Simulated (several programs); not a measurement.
Many methods on one cell: SrBrI (Janus 2H monolayer)

A free-standing Janus 2H monolayer of SrBrI, relaxed with r2SCAN in the unnamed code, was computed with several methods. In-plane lattice: a = 4.473 Å, b = 4.473 Å, γ = 120.0°; thickness between the outer nuclei 3.80 Å. Around Sr lie 3 Br at 3.11 Å and 3 I at 3.31 Å; around Br lie 3 Sr at 3.11 Å; around I lie 3 Sr at 3.31 Å. Values at 0 K without nuclear motion; spin polarisation is off, and the phase may be a hypothetical one.

```yaml
crystal:
  lattice:
    - [4.47274, 0.00000, 0.00000]
    - [-2.23637, 3.87351, 0.00000]
    - [0.00000, 0.00000, 31.96672]
  atoms:
    - { symbol: Sr, position: [0.33333, 0.66667, 0.28503] }
    - { symbol: Br, position: [0.66667, 0.33333, 0.33918] }
    - { symbol: I, position: [0.66667, 0.33333, 0.22042] }
```
Two periodic directions, a and b.

Gaps and times are for a single point on this cell. Times are rough, from shared hosts (AMD EPYC 7R43 64-Core Processor; Arm Neoverse V2), and each method has its own mesh and cell size. PM6 (MOPAC), PM7 (MOPAC), GFN1-xTB (tblite), GFN2-xTB (tblite) treat a cluster of cells at its zone centre, which samples few k points: where these miss a band edge, the gap comes out too large for that reason alone. Gaps from k meshes are read at a limited set of points (mesh, symmetry points, PBE's band edges), so each method's own least gap may be somewhat smaller. xTB and the PM methods were fitted mostly to molecules, and can miss a solid's gap by electronvolts. Minimal bases can be far off for gaps. Times of the plane-wave rungs are withheld (a dash), since they come from other jobs, hosts and meshes; the meshes of hybrids and Hartree-Fock don't converge their gaps to the digits shown. d marks a direct gap, i an indirect one (no mark: not told apart), a dash a value that wasn't computed or didn't pass its checks.

```json
{"method": "PM6 (MOPAC)", "kind": "semi-empirical", "gap (eV)": "8.23", "atoms computed": "cluster", "processor time": "–"}
{"method": "PM7 (MOPAC)", "kind": "semi-empirical", "gap (eV)": "7.56", "atoms computed": "cluster", "processor time": "–"}
{"method": "GFN2-xTB (tblite)", "kind": "tight binding", "gap (eV)": "5.19", "atoms computed": "cluster", "processor time": "–"}
{"method": "GFN1-xTB (tblite)", "kind": "tight binding", "gap (eV)": "4.24", "atoms computed": "cluster", "processor time": "–"}
{"method": "light PBE (260 eV, its own mesh)", "kind": "light plane-wave", "gap (eV)": "3.71 i", "atoms computed": "3", "processor time": "7.9 s"}
{"method": "LDA", "kind": "semilocal", "gap (eV)": "3.50 i", "atoms computed": "3", "processor time": "–"}
{"method": "PBE", "kind": "semilocal", "gap (eV)": "3.70 i", "atoms computed": "3", "processor time": "–"}
{"method": "PBE/single zeta (GPAW)", "kind": "small basis", "gap (eV)": "3.71 i", "atoms computed": "3", "processor time": "–"}
{"method": "r2SCAN", "kind": "semilocal", "gap (eV)": "4.07 i", "atoms computed": "3", "processor time": "–"}
{"method": "PBE+SOC", "kind": "semilocal", "gap (eV)": "3.39 i", "atoms computed": "3", "processor time": "–"}
{"method": "HSE06", "kind": "hybrid", "gap (eV)": "4.65 i", "atoms computed": "3", "processor time": "–"}
{"method": "PBE0", "kind": "hybrid", "gap (eV)": "5.36 i", "atoms computed": "3", "processor time": "–"}
{"method": "r2SCANh", "kind": "hybrid", "gap (eV)": "4.66 i", "atoms computed": "3", "processor time": "–"}
{"method": "r2SCAN0", "kind": "hybrid", "gap (eV)": "5.55 i", "atoms computed": "3", "processor time": "–"}
```

Against HSE06 (4.65 eV) the nearest gap at the points sampled is that of r2SCANh (+0.01 eV) and the farthest that of PM6 (MOPAC) (+3.58 eV). HSE06 is only a yardstick of convenience: for gaps this wide it usually falls short of measured ones, so a larger value can be the better one.

Runs without a result: GLLB-SC (GPAW) (single point).

Only the rows marked +SOC include spin-orbit coupling.
